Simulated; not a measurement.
Stability checks on a candidate for In2GaAs3

It was reached by relaxing an invented guess, and it needn't be the stable form of this composition.

The calculation used DFT PBE, scalar-relativistic, plane waves, PAW. Cutoff 420 eV, Γ-centred 12×12×4 mesh (6-atom cell), Gaussian smearing of 0.10 eV, no spin polarisation.

```
In Ga As
1.0
     4.27281    0.00000    0.00000
    -2.13641    3.70036    0.00000
     0.00000    0.00000   10.49223
In Ga As
2 1 3
Direct
  0.33333 0.66667 0.00533
  0.66667 0.33333 0.66029
  0.00000 0.00000 0.33273
  0.33333 0.66667 0.75117
  0.66667 0.33333 0.40486
  0.00000 0.00000 0.09563
```

Energies over the elements count from the elements' standard structures at the same level, with no fitted energy shifts.

**Question.** These tests were run: energy against the elements; phonons on a 2×2×1 q mesh. What do they show?

**Answer.**

| test | result |
| --- | --- |
| energy against the elements | −0.26 eV/atom |
| phonons on a 2×2×1 q mesh | no imaginary mode on the mesh, but the interpolation dips to 7i cm⁻¹ between its points |

It fails none of these tests. Other phases of the system weren't compared here, so this isn't yet thermodynamic stability.

The reference form of As is held partly by dispersion forces, which this level lacks. The run for the phonons used a 12×12×4 k mesh and Fermi–Dirac smearing of 0.15 eV.

Wall-clock times, where recorded: PBE single point (6 atoms), 3.3 s; PBE cell relaxation (6 atoms), 41 s; PBE phonon run, 24 min. They ran on 4 threads of Arm Neoverse V1. Launch command: `dft run input.yaml --threads 4 --pin off --max-ram 8192MiB --backend cpu --events-out ev --progress --plain --runs-dir out`. This isn't a like-for-like benchmark. The hosts were shared, so the times are rough. The program was a development build.
